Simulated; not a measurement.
All numbers below come from an electronic-structure code, DFT PBE, scalar-relativistic, plane waves, PAW. Settings: cutoff 420 eV, Γ-centred meshes spaced at most about 0.3 Å⁻¹, and about 0.25 Å⁻¹ or finer for metals (2π included), Gaussian smearing. No spin polarisation in the final relaxations.

Each of these unrelaxed guesses is relaxed in cell and atoms within its symmetry. A guess keeps its type if space group and coordination stay and the shape of the cell changes little (axis ratios within about 15 %, angles within 6°); the volume may change.

1. MgCd2Se3

```cif
data_structure
_symmetry_space_group_name_H-M 'I4/mmm'
_symmetry_Int_Tables_number 139
_cell_length_a 4.1330
_cell_length_b 4.1330
_cell_length_c 17.5349
_cell_angle_alpha 90.000
_cell_angle_beta 90.000
_cell_angle_gamma 90.000
_cell_volume 299.53
loop_
_atom_site_label
_atom_site_type_symbol
_atom_site_symmetry_multiplicity
_atom_site_Wyckoff_symbol
_atom_site_fract_x
_atom_site_fract_y
_atom_site_fract_z
_atom_site_occupancy
Mg1 Mg 2 b 0.50000 0.50000 0.00000 1
Cd1 Cd 4 e 0.50000 0.50000 0.33333 1
Se1 Se 2 a 0.00000 0.00000 0.00000 1
Se2 Se 4 e 0.50000 0.50000 0.16667 1
```

2. ZrAl2N3

```cif
data_structure
_symmetry_space_group_name_H-M 'P-3m1'
_symmetry_Int_Tables_number 164
_cell_length_a 3.3395
_cell_length_b 3.3395
_cell_length_c 8.1802
_cell_angle_alpha 90.000
_cell_angle_beta 90.000
_cell_angle_gamma 120.000
_cell_volume 79.01
loop_
_atom_site_label
_atom_site_type_symbol
_atom_site_symmetry_multiplicity
_atom_site_Wyckoff_symbol
_atom_site_fract_x
_atom_site_fract_y
_atom_site_fract_z
_atom_site_occupancy
Zr1 Zr 1 b 0.00000 0.00000 0.50000 1
Al1 Al 2 d 0.66667 0.33333 0.83333 1
N1 N 1 a 0.00000 0.00000 0.00000 1
N2 N 2 d 0.66667 0.33333 0.33333 1
```

3. Y2HfF

```cif
data_structure
_symmetry_space_group_name_H-M 'Cmmm'
_symmetry_Int_Tables_number 65
_cell_length_a 4.3609
_cell_length_b 5.2144
_cell_length_c 8.4779
_cell_angle_alpha 90.000
_cell_angle_beta 90.000
_cell_angle_gamma 90.000
_cell_volume 192.78
loop_
_atom_site_label
_atom_site_type_symbol
_atom_site_symmetry_multiplicity
_atom_site_Wyckoff_symbol
_atom_site_fract_x
_atom_site_fract_y
_atom_site_fract_z
_atom_site_occupancy
Y1 Y 4 l 0.50000 0.00000 0.34032 1
Hf1 Hf 2 a 0.00000 0.00000 0.00000 1
F1 F 2 d 0.00000 0.00000 0.50000 1
```

4. GaBSb2

```cif
data_structure
_symmetry_space_group_name_H-M 'R3m:H'
_symmetry_Int_Tables_number 160
_cell_length_a 3.9394
_cell_length_b 3.9394
_cell_length_c 19.2991
_cell_angle_alpha 90.000
_cell_angle_beta 90.000
_cell_angle_gamma 120.000
_cell_volume 259.38
loop_
_atom_site_label
_atom_site_type_symbol
_atom_site_symmetry_multiplicity
_atom_site_Wyckoff_symbol
_atom_site_fract_x
_atom_site_fract_y
_atom_site_fract_z
_atom_site_occupancy
Ga1 Ga 3 a 0.33333 0.66667 0.16667 1
B1 B 3 a 0.00000 0.00000 0.00000 1
Sb1 Sb 3 a 0.66667 0.33333 0.20833 1
Sb2 Sb 3 a 0.33333 0.66667 0.04167 1
```

Problem. Which guesses survive the relaxation?

Solution. Guesses 1, 2 and 4 keep their type.

```json
{"guess": "1", "kept": "yes", "start group": "I4/mmm", "end group": "I4/mmm", "V start (Å³/atom)": "25.0", "V end": "22.8", "b/a and c/a, end over start": "1.00, 1.00", "nearest neighbours start": "Cd 6, Mg 6, Se 6", "nearest neighbours end": "Cd 6, Mg 6, Se 6"}
{"guess": "2", "kept": "yes", "start group": "P-3m1", "end group": "P-3m1", "V start (Å³/atom)": "13.2", "V end": "9.8", "b/a and c/a, end over start": "1.00, 1.03", "nearest neighbours start": "Al 6, N 6, Zr 6", "nearest neighbours end": "Al 6, N 6, Zr 6"}
{"guess": "3", "kept": "no", "start group": "Cmmm", "end group": "Cmmm", "V start (Å³/atom)": "24.1", "V end": "22.7", "b/a and c/a, end over start": "1.39, 1.37", "nearest neighbours start": "F 8, Hf 12, Y 5", "nearest neighbours end": "F 4, Hf 10, Y 2"}
{"guess": "4", "kept": "yes", "start group": "R3m", "end group": "R3m", "V start (Å³/atom)": "21.6", "V end": "23.9", "b/a and c/a, end over start": "1.00, 1.02", "nearest neighbours start": "B 4, Ga 4, Sb 4", "nearest neighbours end": "B 4, Ga 4, Sb 4"}
```

Neighbours count within 15 % of an atom's shortest distance; end groups are read at 0.02 Å (0.05 Å in metals).

Spin–orbit coupling, which can matter for Hf and Sb, is left out. In Y2HfF Cmmm an odd number of electrons in the primitive cell allows no gap without spin; a larger cell or a magnetic state could open one. A magnetic state wasn't ruled out in cells without spin, among them Y2HfF Cmmm. Cells relaxed within their symmetry can be saddle points.

Cost: 4 of the runs behind this (PBE cell relaxation; inputs of 4 to 6 atoms) took 35 s to 4.9 min of wall time each, on one thread of various AMD EPYC and Intel Xeon processors. Launch command: `dft run input.yaml --threads 1 --pin off --max-ram 2560MiB --backend cpu --events-out ev --progress --plain --runs-dir out`. The hosts were shared with other jobs. The program was a development build.
